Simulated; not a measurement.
Relaxation: LiHN

Input:

```yaml
crystal:
  lattice:
    - [4.419654, 0.0, 0.0]
    - [0.0, 4.633822, 0.0]
    - [1.185275, 0.0, 4.636373]
  atoms:
    - { symbol: H, position: [0.68802, 0.39152, 0.392] }
    - { symbol: H, position: [0.81198, 0.89152, 0.108] }
    - { symbol: H, position: [0.31198, 0.60848, 0.608] }
    - { symbol: H, position: [0.18802, 0.10848, 0.892] }
    - { symbol: Li, position: [0.23485, 0.54156, 0.08928] }
    - { symbol: Li, position: [0.26515, 0.04156, 0.41072] }
    - { symbol: Li, position: [0.76515, 0.45844, 0.91072] }
    - { symbol: Li, position: [0.73485, 0.95844, 0.58928] }
    - { symbol: "N", position: [0.95138, 0.19521, 0.1993] }
    - { symbol: "N", position: [0.54862, 0.69521, 0.3007] }
    - { symbol: "N", position: [0.04862, 0.80479, 0.8007] }
    - { symbol: "N", position: [0.45138, 0.30479, 0.6993] }
  symmetry: { tolerance: 0.0003 }
kpoints:
  mp_grid: { grid: [4, 4, 4], shift: [0, 0, 0] }
magnetization:
  spin_polarized: false
scf:
  occupations: { method: cold, width: 0.0113 }
  lower_state_search: "off"
hamiltonian:
  pseudopotentials: { kind: paw }
  xc: pbe
basis:
  ecutwfc: 420
  fft_grid_basis: typed
relax:
  max_steps: 80
output:
  forces: true
  stress: true
  eigenvalues: true
  bader: true
  populations: true
  elf: true
  write_potential: true
  volumetric_format: npy
  dos:
    e_range: [-12, 8]
    de: 0.05
    projected: { site_lists: { H: [H], Li: [Li], "N": ["N"] } }
checkpoint:
  read: saved_state
```

Run with:

```bash
dft run input.yaml --threads 2 --pin off --max-ram 3584MiB --backend cpu --events-out ev --progress --plain --runs-dir out
```

Origin of the cell: a known structure type with other elements, at an estimated volume, so it need not be a known compound.

The saved state is a converged single point of the same cell.

Steps:

```json
{"step": "1", "ΔF (meV/atom)": "0.0", "max force component (eV/Å)": "0.955", "SCF iterations": "5", "step was": "accepted"}
{"step": "2", "ΔF (meV/atom)": "-62.2", "max force component (eV/Å)": "0.920", "SCF iterations": "6", "step was": "accepted"}
{"step": "3", "ΔF (meV/atom)": "-233.8", "max force component (eV/Å)": "2.301", "SCF iterations": "6", "step was": "accepted"}
{"step": "4", "ΔF (meV/atom)": "-378.0", "max force component (eV/Å)": "3.069", "SCF iterations": "6", "step was": "accepted"}
{"step": "5", "ΔF (meV/atom)": "-516.9", "max force component (eV/Å)": "1.633", "SCF iterations": "6", "step was": "accepted"}
{"step": "6", "ΔF (meV/atom)": "-575.3", "max force component (eV/Å)": "0.867", "SCF iterations": "5", "step was": "accepted"}
{"step": "7", "ΔF (meV/atom)": "-594.5", "max force component (eV/Å)": "1.925", "SCF iterations": "5", "step was": "accepted"}
{"step": "8", "ΔF (meV/atom)": "-623.5", "max force component (eV/Å)": "0.713", "SCF iterations": "5", "step was": "accepted"}
{"step": "9", "ΔF (meV/atom)": "-652.5", "max force component (eV/Å)": "0.470", "SCF iterations": "5", "step was": "accepted"}
{"step": "10", "ΔF (meV/atom)": "-671.4", "max force component (eV/Å)": "0.231", "SCF iterations": "6", "step was": "accepted"}
{"step": "11", "ΔF (meV/atom)": "-680.8", "max force component (eV/Å)": "0.443", "SCF iterations": "6", "step was": "accepted"}
{"step": "12", "ΔF (meV/atom)": "-683.3", "max force component (eV/Å)": "0.163", "SCF iterations": "5", "step was": "accepted"}
{"step": "13", "ΔF (meV/atom)": "-685.2", "max force component (eV/Å)": "0.099", "SCF iterations": "5", "step was": "accepted"}
{"step": "14", "ΔF (meV/atom)": "-686.2", "max force component (eV/Å)": "0.104", "SCF iterations": "6", "step was": "accepted"}
{"step": "15", "ΔF (meV/atom)": "-686.4", "max force component (eV/Å)": "0.437", "SCF iterations": "6", "step was": "accepted"}
{"step": "16", "ΔF (meV/atom)": "-689.3", "max force component (eV/Å)": "0.304", "SCF iterations": "6", "step was": "accepted"}
{"step": "17", "ΔF (meV/atom)": "-690.3", "max force component (eV/Å)": "0.045", "SCF iterations": "5", "step was": "accepted"}
{"step": "18", "ΔF (meV/atom)": "-690.6", "max force component (eV/Å)": "0.093", "SCF iterations": "7", "step was": "accepted"}
{"step": "19", "ΔF (meV/atom)": "-690.7", "max force component (eV/Å)": "0.070", "SCF iterations": "6", "step was": "accepted"}
{"step": "20", "ΔF (meV/atom)": "-690.8", "max force component (eV/Å)": "0.030", "SCF iterations": "4", "step was": "accepted"}
{"step": "21", "ΔF (meV/atom)": "-690.8", "max force component (eV/Å)": "0.038", "SCF iterations": "6", "step was": "rejected"}
{"step": "22", "ΔF (meV/atom)": "-690.8", "max force component (eV/Å)": "0.030", "SCF iterations": "6", "step was": "accepted"}
{"step": "23", "ΔF (meV/atom)": "-690.8", "max force component (eV/Å)": "0.037", "SCF iterations": "6", "step was": "rejected"}
{"step": "24", "ΔF (meV/atom)": "-690.8", "max force component (eV/Å)": "0.004", "SCF iterations": "5", "step was": "accepted"}
```

The starting structure.

Space group P2_1/c (No. 14); the run's cell has a = 4.420 Å, b = 4.634 Å, c = 4.785 Å, α = 90.00°, β = 75.66°, γ = 90.00°. Shortest distances: H–N 1.58 Å, H–H 2.00 Å, Li–N 2.02 Å, H–Li 2.25 Å, Li–Li 2.32 Å, N–N 2.59 Å.

The relaxed structure.

Space group P2_1/c (No. 14); the run's cell has a = 4.420 Å, b = 4.634 Å, c = 4.785 Å, α = 90.00°, β = 75.66°, γ = 90.00°. Shortest distances: H–N 1.03 Å, N–N 1.54 Å, H–Li 2.01 Å, Li–N 2.05 Å, H–H 2.34 Å, Li–Li 2.44 Å.

```yaml
crystal:
  lattice:
    - [4.41965, 0.00000, 0.00000]
    - [0.00000, 4.63382, 0.00000]
    - [1.18528, 0.00000, 4.63637]
  atoms:
    - { symbol: H, position: [0.72877, 0.64177, 0.27967] }
    - { symbol: H, position: [0.77123, 0.14177, 0.22033] }
    - { symbol: H, position: [0.27123, 0.35823, 0.72033] }
    - { symbol: H, position: [0.22877, 0.85823, 0.77967] }
    - { symbol: Li, position: [0.21187, 0.51826, 0.12098] }
    - { symbol: Li, position: [0.28813, 0.01826, 0.37902] }
    - { symbol: Li, position: [0.78813, 0.48174, 0.87902] }
    - { symbol: Li, position: [0.71187, 0.98174, 0.62098] }
    - { symbol: N, position: [0.99887, 0.12971, 0.10067] }
    - { symbol: N, position: [0.50113, 0.62971, 0.39933] }
    - { symbol: N, position: [0.00113, 0.87029, 0.89933] }
    - { symbol: N, position: [0.49887, 0.37029, 0.60067] }
```

| Quantity | Value |
| --- | --- |
| Free energy lowered by | 690.8 meV/atom |
| Final pressure | -1.03 GPa |
| Relaxation steps listed | 24 |

Caveats: the SCF threshold is looser than advised for a stress; the relaxation held the start's symmetry, so the end may be a saddle point.

Time: 2.2 min on 2 threads of Arm Neoverse V1 (shared host), peak memory 0.4 GiB, from a saved density.
